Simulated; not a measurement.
Relaxed sheet of LuBrCl:

```
CELL_PARAMETERS angstrom
3.65776 0.00000 0.00000
-1.82888 3.16772 0.00000
0.00000 0.00000 32.00000
ATOMIC_POSITIONS crystal
Lu 0.00000 0.00000 0.50201
Cl 0.33333 0.66667 0.55475
Br 0.33333 0.66667 0.44323
```

Computed with DFT PBE+D3(BJ), scalar-relativistic, plane waves, PAW. Cutoff 420 eV; k points 12×12×1 on the computed 3-atom cell (Γ-centred); Gaussian smearing, width 0.02 eV; collinear spin with starting moments 0.3 0.0 0.0 μB. The sheet is isolated along c (Coulomb cut-off).

Atoms relax at each strain; gaps are the least on the k mesh and, where one was run, the band path; stress is positive in compression. Unstrained, the thickness is 3.569 Å; its gap was read on the k mesh alone and doesn't compare with the rows, so it is left out.

Q: How does it respond to biaxial strain?

A: 
| strain (%) | ΔE (meV/cell) | σxx (N/m) | σyy (N/m) | gap | thickness (Å) |
| --- | --- | --- | --- | --- | --- |
| -4 | 90.0 | 3.42 | 3.42 | 0.16 eV | 3.664 |
| -2 | 21.3 | 1.55 | 1.55 | 0.24 eV | 3.616 |
| +2 | 19.8 | -1.31 | -1.31 | 0.38 eV | 3.523 |
| +4 | 75.1 | -2.38 | -2.38 | 0.37 eV | 3.479 |
| +7 | 214.0 | -3.63 | -3.63 | 0.37 eV | 3.411 |

The state reached may not be the lowest one. Spin-orbit coupling is left out, which matters for the bands of heavy elements. The sheet is a generated trial structure of the 1H type, which may not exist. Gaps are read on the k points sampled, so a band crossing between them can be missed.

The stresses at ±2 % give slopes of 71 (xx) and 71 N/m (yy), which are C11 + C12 and C22 + C12 of the sheet. The energy agrees: (ΔE₊ + ΔE₋)/(ε²·A) with A = 11.59 Å² is 142 N/m, against their sum of 143 N/m.

Wall times with 3 atoms in the input, where recorded: PBE+D3(BJ) cell relaxation, 26 s; PBE+D3(BJ) relaxation (5 runs), 38 to 54 s each. They ran on 4 threads of Intel Xeon Platinum 8488C (Sapphire Rapids). Launch command: `dft run input.yaml --threads 4 --pin off --max-ram 10240MiB --backend cpu --events-out ev --progress --plain --runs-dir out`. Each time covers all that its run computed. The hosts were shared with other jobs. The program was a development build.
